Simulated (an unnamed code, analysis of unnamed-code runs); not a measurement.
# Reproducing a measured migration barrier: interstitial N in bcc Mo, hop from an octahedral to the next octahedral site, part 2 of 3

How near does this set-up come to the measured migration barrier? Subject: interstitial N in bcc Mo, hop from an octahedral to the next octahedral site. Set-up: PBE, 32-site cell, PBE lattice, 420 eV, k: 4x4x4 Gamma-centred, zero-point energy of the moving atom added. The model is a cell of 32 host atoms with 1 N put in. The barrier is the energy of the highest image of a climbing band over the relaxed site that the atom leaves.

unnamed code; PBE, 32-site cell, PBE lattice, 420 eV, k: 4x4x4 Gamma-centred, zero-point energy of the moving atom added.

So far: Starting point; Relaxation, charge 0.

## (3) Nudged elastic band

A band of images joins the two ends; its highest image climbs to the saddle, whose energy over the site left is the barrier.

This step: plane-wave PAW DFT, PBE; nudged elastic band between two relaxed defect structures at fixed charge.

The input, neb/input.yaml:

```yaml
crystal:
  lattice:
    - [0.0, 6.32231142, 6.32231142]
    - [6.32231142, 0.0, 6.32231142]
    - [6.32231142, 6.32231142, 0.0]
  atoms:
    - { symbol: Mo, position: [-0.006604828, -0.006604828, 0.006604828] }
    - { symbol: Mo, position: [0.121677358, 0.121677358, 0.131945517] }
    - { symbol: Mo, position: [0.251431583, 0.251431583, 0.248568417] }
    - { symbol: Mo, position: [0.375, 0.375, 0.380939144] }
    - { symbol: Mo, position: [-0.001431583, -0.001431583, 0.501431583] }
    - { symbol: Mo, position: [0.121677358, 0.121677358, 0.624699767] }
    - { symbol: Mo, position: [0.221720726, 0.221720726, 0.778279274] }
    - { symbol: Mo, position: [0.375, 0.375, 0.869060856] }
    - { symbol: Mo, position: [-0.000893669, 0.499117668, 0.000893669] }
    - { symbol: Mo, position: [0.128343342, 0.621656658, 0.125] }
    - { symbol: Mo, position: [0.250882332, 0.750893669, 0.249106331] }
    - { symbol: Mo, position: [0.374699767, 0.881945517, 0.371677358] }
    - { symbol: Mo, position: [-0.000893669, 0.499117668, 0.500882332] }
    - { symbol: Mo, position: [0.130939144, 0.619060856, 0.625] }
    - { symbol: Mo, position: [0.250882332, 0.750893669, 0.749117668] }
    - { symbol: Mo, position: [0.375300233, 0.868054483, 0.878322642] }
    - { symbol: Mo, position: [0.499117668, -0.000893669, 0.000893669] }
    - { symbol: Mo, position: [0.621656658, 0.128343342, 0.125] }
    - { symbol: Mo, position: [0.750893669, 0.250882332, 0.249106331] }
    - { symbol: Mo, position: [0.881945517, 0.374699767, 0.371677358] }
    - { symbol: Mo, position: [0.499117668, -0.000893669, 0.500882332] }
    - { symbol: Mo, position: [0.619060856, 0.130939144, 0.625] }
    - { symbol: Mo, position: [0.750893669, 0.250882332, 0.749117668] }
    - { symbol: Mo, position: [0.868054483, 0.375300233, 0.878322642] }
    - { symbol: Mo, position: [0.498568417, 0.498568417, 0.001431583] }
    - { symbol: Mo, position: [0.628322642, 0.628322642, 0.118054483] }
    - { symbol: Mo, position: [0.756604828, 0.756604828, 0.243395172] }
    - { symbol: Mo, position: [0.875, 0.875, 0.378343342] }
    - { symbol: Mo, position: [0.528279274, 0.528279274, 0.471720726] }
    - { symbol: Mo, position: [0.628322642, 0.628322642, 0.625300233] }
[... 2 lines left out ...]
    - { symbol: "N", position: [0.375, 0.375, 0.625] }
basis:
  ecutwfc: 420
  xc_grid: 2
hamiltonian:
  xc: pbe
kpoints:
  mp_grid: { grid: [4, 4, 4] }
scf:
  occupations: { method: methfessel_paxton, width: 0.1 }
  max_iter: 120
output:
  forces: true
neb:
  images: 3
  f_tol: 0.04
  climbing: true
  initial_path: idpp
  max_iterations: 45
  order_check: false
  final_atoms:
[... 24 lines left out ...]
    - { symbol: Mo, position: [0.503612491, 0.499568108, -0.006955054] }
    - { symbol: Mo, position: [0.626183489, 0.62338554, 0.124096812] }
    - { symbol: Mo, position: [0.750289857, 0.745924548, 0.253333773] }
    - { symbol: Mo, position: [0.874396225, 0.875161509, 0.375872781] }
    - { symbol: Mo, position: [0.494350786, 0.499267877, 0.499990444] }
    - { symbol: Mo, position: [0.626721443, 0.622836291, 0.623558858] }
    - { symbol: Mo, position: [0.743344359, 0.75259051, 0.753313077] }
    - { symbol: Mo, position: [0.868685043, 0.880872691, 0.881595258] }
    - { symbol: "N", position: [0.250289857, 0.499267877, 0.499990444] }
```

Run with:

```sh
$ dft run input.yaml --threads 4 --pin off --max-ram 14131MiB --backend cpu --events-out ev --progress --plain --runs-dir out
```

Numbers of over 12 decimals in the logs are rounded to 6 here.

The program printed:

```text
[...]
Warning: neb: disabling space-group detection — the band's intermediate images generally break the endpoint symmetry, so no spatial operation reduces the k-mesh or symmetrises the density, except that a semilocal band can use its path's symmetry ahead of [...]
[...]
NEB image 0
Crystal: 33 atoms, lattice volume = 505.426 Å³
Basis set: ecut = 420 eV, 9841 PW (Γ), exchange–correlation on 120×120×120 points (8 copies of the dense FFT grid, shifted against one another)
Bands: 272, of which v1, the nominal top of the filled ones, is band 227 counted from 1 (226 counted from 0)
Symmetry: 1 space group operations
k-points: 36 of 64 (time reversal used)
[...]
SCF iter   1: F=—  HF=-158975.982063 eV  |F-HF|=—  |Δ(HF+E_count)|=         —  Δρ=6.33e-3  dr2=6.54e-1  ethr=1.77e-3  ⟨swp⟩=4.2  Hψ=32033  notcnv=0
[...]
SCF iter   7: F=-158975.937096 eV  HF=-158975.937096 eV  |F-HF|=6.46e-9  |Δ(HF+E_count)|=   3.85e-8  S|Δr|=    0.00e0  Δρ=1.91e-6  dr2=1.74e-8  ethr=2.21e-11  ⟨swp⟩=4.0  Hψ=29845  notcnv=0
SCF 1 converged in 7 iterations: F = -158975.937096 eV  dr2 = 1.74e-8
[...]
NSCF: frozen V_eff on 36 k-points
NEB image 4
SCF iter   1: F=—  HF=-158975.982082 eV  |F-HF|=—  |Δ(HF+E_count)|=         —  Δρ=6.33e-3  dr2=6.54e-1  ethr=1.77e-3  ⟨swp⟩=4.2  Hψ=31989  notcnv=0
[...]
SCF iter   7: F=-158975.937096 eV  HF=-158975.937096 eV  |F-HF|=6.52e-9  |Δ(HF+E_count)|=   3.89e-8  S|Δr|=    0.00e0  Δρ=1.92e-6  dr2=1.76e-8  ethr=2.21e-11  ⟨swp⟩=4.0  Hψ=29843  notcnv=0
SCF 2 converged in 7 iterations: F = -158975.937096 eV  dr2 = 1.76e-8
[...]
NEB end point (image 0): max|allowed force component| = 2.868e-3 eV/Å (the criterion of neb.relax_end_points is 1.000e-2)
NEB end point (image 4): max|allowed force component| = 2.865e-3 eV/Å (the criterion of neb.relax_end_points is 1.000e-2)
NEB image 1
SCF iter   1: F=—  HF=-158975.175345 eV  |F-HF|=—  |Δ(HF+E_count)|=         —  Δρ=6.69e-3  dr2=6.44e-1  ethr=1.77e-3  ⟨swp⟩=4.3  Hψ=31434  notcnv=0
[...]
SCF iter   7: F=-158975.125045 eV  HF=-158975.125045 eV  |F-HF|=9.84e-9  |Δ(HF+E_count)|=   3.28e-8  S|Δr|=    0.00e0  Δρ=1.76e-6  dr2=1.68e-8  ethr=2.21e-11  ⟨swp⟩=4.0  Hψ=29856  notcnv=0
SCF 3 converged in 7 iterations: F = -158975.125045 eV  dr2 = 1.68e-8
NEB image 2
SCF iter   1: F=—  HF=-158974.740464 eV  |F-HF|=—  |Δ(HF+E_count)|=         —  Δρ=7.63e-3  dr2=8.30e-1  ethr=1.77e-3  ⟨swp⟩=4.2  Hψ=31236  notcnv=0
[...]
SCF iter   7: F=-158974.672526 eV  HF=-158974.672526 eV  |F-HF|=8.35e-9  |Δ(HF+E_count)|=   2.81e-8  S|Δr|=    0.00e0  Δρ=1.78e-6  dr2=1.68e-8  ethr=2.21e-11  ⟨swp⟩=4.0  Hψ=29875  notcnv=0
SCF 4 converged in 7 iterations: F = -158974.672526 eV  dr2 = 1.68e-8
NEB image 3
SCF iter   1: F=—  HF=-158975.414417 eV  |F-HF|=—  |Δ(HF+E_count)|=         —  Δρ=6.77e-3  dr2=6.72e-1  ethr=1.77e-3  ⟨swp⟩=4.2  Hψ=31354  notcnv=0
[...]
SCF iter   7: F=-158975.361753 eV  HF=-158975.361753 eV  |F-HF|=8.44e-9  |Δ(HF+E_count)|=   3.21e-8  S|Δr|=    0.00e0  Δρ=1.78e-6  dr2=1.63e-8  ethr=2.21e-11  ⟨swp⟩=4.0  Hψ=29884  notcnv=0
SCF 5 converged in 7 iterations: F = -158975.361753 eV  dr2 = 1.63e-8
NEB iter   1: max|band force component| = 4.651e0 eV/Å  barrier→ = 1.2646 eV  barrier← = 1.2646 eV  Δτ_max = 0.1120 Å  (35 SCF iters)
NEB image 1
[...]
SCF iter   7: F=-158975.338850 eV  HF=-158975.338850 eV  |F-HF|=4.54e-9  |Δ(HF+E_count)|=   4.75e-8  S|Δr|=    0.00e0  Δρ=1.54e-6  dr2=1.09e-8  ethr=2.21e-11  ⟨swp⟩=4.0  Hψ=29904  notcnv=0
SCF 6 converged in 7 iterations: F = -158975.338850 eV  dr2 = 1.09e-8
NEB image 2
[...]
SCF iter   7: F=-158974.860016 eV  HF=-158974.860016 eV  |F-HF|=7.07e-9  |Δ(HF+E_count)|=   5.95e-8  S|Δr|=    0.00e0  Δρ=1.87e-6  dr2=1.65e-8  ethr=2.21e-11  ⟨swp⟩=4.0  Hψ=29923  notcnv=0
SCF 7 converged in 7 iterations: F = -158974.860016 eV  dr2 = 1.65e-8
NEB image 3
[...]
SCF iter   7: F=-158975.401403 eV  HF=-158975.401403 eV  |F-HF|=6.69e-9  |Δ(HF+E_count)|=   6.79e-8  S|Δr|=    0.00e0  Δρ=1.70e-6  dr2=1.50e-8  ethr=2.21e-11  ⟨swp⟩=4.0  Hψ=29884  notcnv=0
SCF 8 converged in 7 iterations: F = -158975.401403 eV  dr2 = 1.50e-8
NEB iter   2: max|band force component| = 1.784e0 eV/Å  barrier→ = 1.0771 eV  barrier← = 1.0771 eV  Δτ_max = 0.0506 Å  (21 SCF iters)
NEB image 1
[...]
SCF iter   7: F=-158975.510383 eV  HF=-158975.510383 eV  |F-HF|=5.09e-9  |Δ(HF+E_count)|=   3.61e-8  S|Δr|=    0.00e0  Δρ=1.32e-6  dr2=9.81e-9  ethr=2.21e-11  ⟨swp⟩=4.0  Hψ=29824  notcnv=0
SCF 9 converged in 7 iterations: F = -158975.510383 eV  dr2 = 9.81e-9
NEB image 2
[...]
SCF iter   7: F=-158975.092701 eV  HF=-158975.092701 eV  |F-HF|=5.65e-9  |Δ(HF+E_count)|=   4.76e-8  S|Δr|=    0.00e0  Δρ=1.53e-6  dr2=1.23e-8  ethr=2.21e-11  ⟨swp⟩=4.0  Hψ=29854  notcnv=0
SCF 10 converged in 7 iterations: F = -158975.092701 eV  dr2 = 1.23e-8
NEB image 3
[...]
SCF iter   7: F=-158975.530746 eV  HF=-158975.530746 eV  |F-HF|=4.54e-9  |Δ(HF+E_count)|=   2.65e-8  S|Δr|=    0.00e0  Δρ=1.18e-6  dr2=8.10e-9  ethr=2.21e-11  ⟨swp⟩=4.0  Hψ=27128  notcnv=0
SCF 11 converged in 7 iterations: F = -158975.530746 eV  dr2 = 8.10e-9
NEB iter   3: max|band force component| = 8.006e-1 eV/Å  barrier→ = 0.8444 eV  barrier← = 0.8444 eV  Δτ_max = 0.0368 Å  (21 SCF iters)
[...]
NEB iter   4: max|band force component| = 3.380e-1 eV/Å  barrier→ = 0.7966 eV  barrier← = 0.7966 eV  CI = image 2  Δτ_max = 0.0449 Å  (18 SCF iters)
[...]
NEB iter   5: max|band force component| = 1.308e-1 eV/Å  barrier→ = 0.7863 eV  barrier← = 0.7863 eV  CI = image 2  Δτ_max = 0.0350 Å  (18 SCF iters)
[...]
NEB iter   6: max|band force component| = 5.790e-2 eV/Å  barrier→ = 0.7844 eV  barrier← = 0.7844 eV  CI = image 2  Δτ_max = 0.0032 Å  (18 SCF iters)
NEB image 1
[...]
SCF iter   5: F=-158975.543201 eV  HF=-158975.543201 eV  |F-HF|=1.55e-8  |Δ(HF+E_count)|=   3.48e-8  S|Δr|=    0.00e0  Δρ=1.61e-6  dr2=2.10e-8  ethr=2.21e-11  ⟨swp⟩=4.0  Hψ=28247  notcnv=0
SCF 21 converged in 5 iterations: F = -158975.543201 eV  dr2 = 2.10e-8
NEB image 2
[...]
SCF iter   5: F=-158975.152973 eV  HF=-158975.152973 eV  |F-HF|=1.32e-8  |Δ(HF+E_count)|=   4.39e-8  S|Δr|=    0.00e0  Δρ=1.53e-6  dr2=1.86e-8  ethr=2.21e-11  ⟨swp⟩=4.0  Hψ=29842  notcnv=0
SCF 22 converged in 5 iterations: F = -158975.152973 eV  dr2 = 1.86e-8
NEB image 3
[...]
SCF iter   5: F=-158975.543906 eV  HF=-158975.543906 eV  |F-HF|=1.23e-8  |Δ(HF+E_count)|=   1.36e-8  S|Δr|=    0.00e0  Δρ=1.42e-6  dr2=1.67e-8  ethr=2.21e-11  ⟨swp⟩=4.0  Hψ=26921  notcnv=0
SCF 23 converged in 5 iterations: F = -158975.543906 eV  dr2 = 1.67e-8
NEB image 1
[...]
NEB image 3
[...]
NEB image 2
[...]
NEB iter   7: max|band force component| = 1.942e-2 eV/Å  barrier→ = 0.7841 eV  barrier← = 0.7841 eV  CI = image 2  Δτ_max = 0.0000 Å  (15 SCF iters)
SCF converged after 5 iterations
[...]
Free energy (F): -158975.152973 eV
[...]
Internal energy: -158975.153573 eV  (E = F + TS)
E sigma→0 (E₀):  -158975.153123 eV
Entropy (-TS):   0.000600 eV (0.018 meV/atom)
Fermi energy:    21.047655 eV
Step filling:    the computed levels leave a gap of 0.0002 eV = 0.0 smearing widths at the electron count; against every level under it full and every level over it empty, smearing changes F+E_penalty+E_count by -0.828 meV and its σ→0 estimate by -0.978 meV
[...]
--- Forces (eV/Å), atoms counted from 1 ---
  atom   1  Mo    -0.00178257     0.00141500     0.01106188
  atom   2  Mo     0.00333268     0.00203814    -0.00818839
  [... 1 atom left out ...]
  atom   4  Mo    -0.00723230    -0.00071565    -0.00117376
  [... 2 atoms left out ...]
  atom   7  Mo    -0.00084073    -0.00304115     0.00664096
  atom   8  Mo     0.00572423     0.00461360    -0.00419601
  [... 2 atoms left out ...]
  atom  11  Mo    -0.00142485    -0.00412276     0.00855033
  [... 2 atoms left out ...]
  atom  14  Mo     0.01160879    -0.00236752    -0.00102699
  [... 4 atoms left out ...]
  atom  19  Mo    -0.00335881    -0.00317095     0.00768824
  [... 1 atom left out ...]
  atom  21  Mo    -0.00144045     0.00100856     0.00342778
  atom  22  Mo    -0.00262810     0.00439640    -0.00416413
  [... 6 atoms left out ...]
  atom  29  Mo    -0.00070999     0.00327871     0.01330449
  [... 3 atoms left out ...]
  atom  33  N     -0.00396890     0.00102683    -0.01689723
  max |Σ_I F_I| component: 6.36e-6 eV/Å
--- Band table (eV; the first three rows and the last of 36) ---
[...]
[... further k-points left out ...]
this run last wrote the band of iteration 7 to <dir>
--- NEB band (5 images, 7 band iterations, 146 SCF iterations) ---
  forward barrier  = 0.784123 eV
  backward barrier = 0.784123 eV
  lagrangian_above_aufbau_ev (what the smearing adds, to first order; not taken off the barriers): saddle image -0.000828 eV, end points -0.000964 and -0.000964 eV
  climbing image's point = of an order that was not read
  energies are F+E_penalty+E_count in eV, relative to image 0
  image     s (Å)  Δ vs image 0  max|band force component| (eV/Å)
      0    0.0000      0.000000                                 —
      1    0.4608      0.393895                          1.505e-2
  *   2    0.9215      0.784123                          1.690e-2
      3    1.3816      0.393190                          1.942e-2
      4    1.8417     -0.000000                                 —
  climbing-image geometry (image 2):
  cell:  # Å, volume = 505.4261 Å³
    - [0.0, 6.32231142, 6.32231142]
    - [6.32231142, 0.0, 6.32231142]
    - [6.32231142, 6.32231142, 0.0]
  atoms:
    - { symbol: Mo, position: [-0.002301, -0.002941, 0.002601] }
    - { symbol: Mo, position: [0.123084, 0.120274, 0.130629] }
    - { symbol: Mo, position: [0.250920, 0.247477, 0.245616] }
    - { symbol: Mo, position: [0.386910, 0.362910, 0.357118] }
    - { symbol: Mo, position: [-0.004284, 0.005308, 0.500885] }
    - { symbol: Mo, position: [0.125416, 0.123524, 0.623837] }
    - { symbol: Mo, position: [0.238377, 0.231792, 0.767857] }
    - { symbol: Mo, position: [0.376411, 0.373466, 0.877470] }
    - { symbol: Mo, position: [-0.001073, 0.498492, 0.002079] }
    - { symbol: Mo, position: [0.126497, 0.623373, 0.125124] }
    - { symbol: Mo, position: [0.248865, 0.752117, 0.247542] }
    - { symbol: Mo, position: [0.374093, 0.876685, 0.375148] }
    - { symbol: Mo, position: [-0.002524, 0.500752, 0.498907] }
    - { symbol: Mo, position: [0.107314, 0.642501, 0.636711] }
    - { symbol: Mo, position: [0.251217, 0.750671, 0.749881] }
    - { symbol: Mo, position: [0.374380, 0.868970, 0.879348] }
    - { symbol: Mo, position: [0.498762, -0.000233, -0.000111] }
    - { symbol: Mo, position: [0.627623, 0.122268, 0.122370] }
    - { symbol: Mo, position: [0.752121, 0.249770, 0.248978] }
    - { symbol: Mo, position: [0.880941, 0.375491, 0.372796] }
    - { symbol: Mo, position: [0.499848, -0.002430, 0.501162] }
    - { symbol: Mo, position: [0.627766, 0.122111, 0.626121] }
    - { symbol: Mo, position: [0.749845, 0.250852, 0.748800] }
    - { symbol: Mo, position: [0.873175, 0.375771, 0.876054] }
    - { symbol: Mo, position: [0.502248, 0.498775, -0.005651] }
    - { symbol: Mo, position: [0.626353, 0.624437, 0.122914] }
    - { symbol: Mo, position: [0.752651, 0.752076, 0.247590] }
    - { symbol: Mo, position: [0.875411, 0.874456, 0.376217] }
    - { symbol: Mo, position: [0.517982, 0.511341, 0.488303] }
    - { symbol: Mo, position: [0.629606, 0.626817, 0.624113] }
    - { symbol: Mo, position: [0.744352, 0.754039, 0.752187] }
    - { symbol: Mo, position: [0.872652, 0.877246, 0.877353] }
    - { symbol: N, position: [0.312644, 0.437261, 0.562393] }
```

Wall time 54 min (4 threads of Arm Neoverse V2, shared host); peak memory 11 GiB.

The path, image by image:

```csv
image,path (Å),energy (eV),"N33: x, y, z (Å)"
0,0.000,0.0000,"6.322, 6.322, 4.742"
1,0.461,0.3939,"6.319, 5.916, 4.742"
2,0.922,0.7841,"6.320, 5.532, 4.741"
3,1.382,0.3932,"6.319, 5.149, 4.741"
4,1.842,0.0000,"6.318, 4.744, 4.739"
```

Read from the output:

```
free energy      : -158975.1530 eV
smearing term TS : -6.00e-4 eV
barrier forward  : 0.7841 eV
barrier backward : 0.7841 eV
```

(Part 2 of 3 ends here.)

[Logs are printed without paths, hosts, clocks, repeated set-up lines and the standing remarks that a program may print on its own settings, such as how far it seeks lower states.]

[Hosts, paths, dates, database ids (printed as entryN), source tags and the programs' standing remarks are cut or masked in the printed files.]

[For some hosts the program warned that the k-mesh of the response run may be too coarse for force constants and the static dielectric constant; such warnings are not shown here.]
